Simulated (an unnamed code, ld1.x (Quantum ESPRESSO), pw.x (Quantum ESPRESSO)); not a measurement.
B: does the PAW potential hold in the solid?

```json
{"Element": "boron (B)", "Generator": "ld1.x (Quantum ESPRESSO) 7.5", "Type": "PAW", "Functional": "PBE", "Relativity": "scalar-relativistic", "Frozen core": "[He]", "Valence charge": "3", "Reference configuration": "2s1 2p0 (charge +2)", "Partial waves": "2s (bound): rcut 1.15, rcutus 1.30 bohr; 2s channel at -1.85 Ry: rcut 1.15, rcutus 1.30 bohr; 2p (bound, empty): rcut 1.75, rcutus 2.25 bohr; 2p channel at -1.2 Ry: rcut 1.75, rcutus 2.25 bohr; 3d channel at 0.25 Ry: rcut 1.40, rcutus 1.90 bohr", "Local potential": "all-electron potential smoothed inside 1.00 bohr (lloc = -1)", "Core correction": "Bessel-smoothed model core, default radius (core density twice the valence density)", "Augmentation charge": "BESSEL, radius 1.15 bohr"}
```

Atomic tests: cutoffs needed: 12 Ry and 21 Ry (the cutoffs (Ry, on a coarse ladder) from which the occupation-weighted sum of valence levels, in a spherical-Bessel basis at the reference potential, stays within 10 and 1 mRy of its value at 400 Ry); ghost test: no extra level below or beside the all-electron valence levels (s, p, d, f tested) (spherical-Bessel basis up to 400 Ry, 20 bohr box); largest excitation error: -8.9 meV (all-electron minus pseudo) for 2s2 2p1.3, out of 7 test configurations.

Crystal test: diamond B in pw.x 7.5, no spin, 11³ k-points, Fermi–Dirac smearing 0.01 Ry, cutoffs 40/320 Ry. The reference is all-electron LAPW (unnamed code) with the same functional, mesh and smearing; V0 and B0 come from Birch–Murnaghan fits to the pressures at five volumes. Errors are pseudo minus all-electron; Δ is the rms difference of the E(V) curves that follow from these fits, minima aligned, over ±6 % about the mean V0. Mesh and smearing are coarse, so the numbers serve the comparison and aren't converged zero-temperature values; the lattice is a test structure that the element need not adopt.

| V (Å³/atom) | P all-electron (GPa) | P pseudo (GPa) |
| --- | --- | --- |
| 7.899 | 10.02 | 13.07 |
| 8.107 | 4.78 | 7.42 |
| 8.315 | 0.11 | 2.41 |
| 8.523 | -4.05 | -2.04 |
| 8.731 | -7.77 | -6.01 |

All-electron: a0 = 4.053 Å (V0 = 8.32 Å³/atom), B0 = 175.9 GPa.

Pseudopotential: mean pressure error (GPa): +2.35; a0 (Å): 4.070; a0 error (%): +0.42; B0 error (%): +2.3; Δ (meV/atom): 4.1. The largest radius (2.25 bohr) exceeds half the bond length (1.66 bohr), so the spheres overlap, which is one possible source of error among others.

**Question.** At the middle volume, how do free energy and pressure move when the wave cutoff is lowered (ecutrho held at 320 Ry)?

**Answer.**

| cutoff (Ry) | shift of F (meV/atom) | shift of P (GPa) |
| --- | --- | --- |
| 18 | +61.2 | -2.76 |
| 24 | +7.0 | -0.66 |
| 32 | +1.6 | +0.08 |

Input at the middle volume:

```
&control
  calculation='scf', prefix='x', pseudo_dir='./', outdir='./tmp', tstress=.true., disk_io='none'
/
&system
  ibrav=0, nat=2, ntyp=1, ecutwfc=40, ecutrho=320, nbnd=10,
  occupations='smearing', smearing='fd', degauss=0.01
/
&electrons
  conv_thr=1e-09, mixing_beta=0.4, electron_maxstep=70
/
ATOMIC_SPECIES
B 1.0 B.UPF
CELL_PARAMETERS angstrom
  0.00000000 2.02591281 2.02591281
  2.02591281 0.00000000 2.02591281
  2.02591281 2.02591281 0.00000000
ATOMIC_POSITIONS crystal
B 0.0000 0.0000 0.0000
B 0.2500 0.2500 0.2500
K_POINTS automatic
11 11 11 0 0 0
```

```bash
pw.x < B.scf.in > B.scf.out
```

Lines of the output:

```
Message from routine setup:
     using ibrav=0 with symmetry is DISCOURAGED, use correct ibrav instead
     lattice parameter (alat)  =       5.4142  a.u.
     unit-cell volume          =     112.2248 (a.u.)^3
     number of electrons       =         6.00
     number of Kohn-Sham states=           10
     kinetic-energy cutoff     =      40.0000  Ry
     charge density cutoff     =     320.0000  Ry
     scf convergence threshold =      1.0E-09
     Exchange-correlation= SLA  PW   PBX  PBC
     number of k points=    56  Fermi-Dirac smearing, width (Ry)=  0.0100
     iteration #  1     ecut=    40.00 Ry     beta= 0.40
     total energy              =     -22.73127390 Ry
     estimated scf accuracy    <       0.08915664 Ry
     iteration #  2     ecut=    40.00 Ry     beta= 0.40
     total energy              =     -22.79951406 Ry
     estimated scf accuracy    <       0.02892275 Ry
     iteration #  3     ecut=    40.00 Ry     beta= 0.40
     total energy              =     -22.80356097 Ry
     estimated scf accuracy    <       0.00077752 Ry
     iteration #  4     ecut=    40.00 Ry     beta= 0.40
     total energy              =     -22.80365272 Ry
     estimated scf accuracy    <       0.00004123 Ry
     iteration #  5     ecut=    40.00 Ry     beta= 0.40
     total energy              =     -22.80365753 Ry
     estimated scf accuracy    <       0.00000098 Ry
     iteration #  6     ecut=    40.00 Ry     beta= 0.40
     total energy              =     -22.80365819 Ry
     estimated scf accuracy    <       0.00000012 Ry
     iteration #  7     ecut=    40.00 Ry     beta= 0.40
     the Fermi energy is     6.3395 ev
!    total energy              =     -22.80365837 Ry
     estimated scf accuracy    <          2.0E-10 Ry
     smearing contrib. (-TS)   =      -0.00440728 Ry
     convergence has been achieved in   7 iterations
          total   stress  (Ry/bohr**3)                   (kbar)     P=       24.11
     Message from routine punch:
     Nothing written, as per user request (disk_io='none')
```

The run at the middle volume (56 k-points, 7 iterations) took about 5 s on one core of a shared host (Neoverse-V2, 96 threads, 742 GiB, load 35).
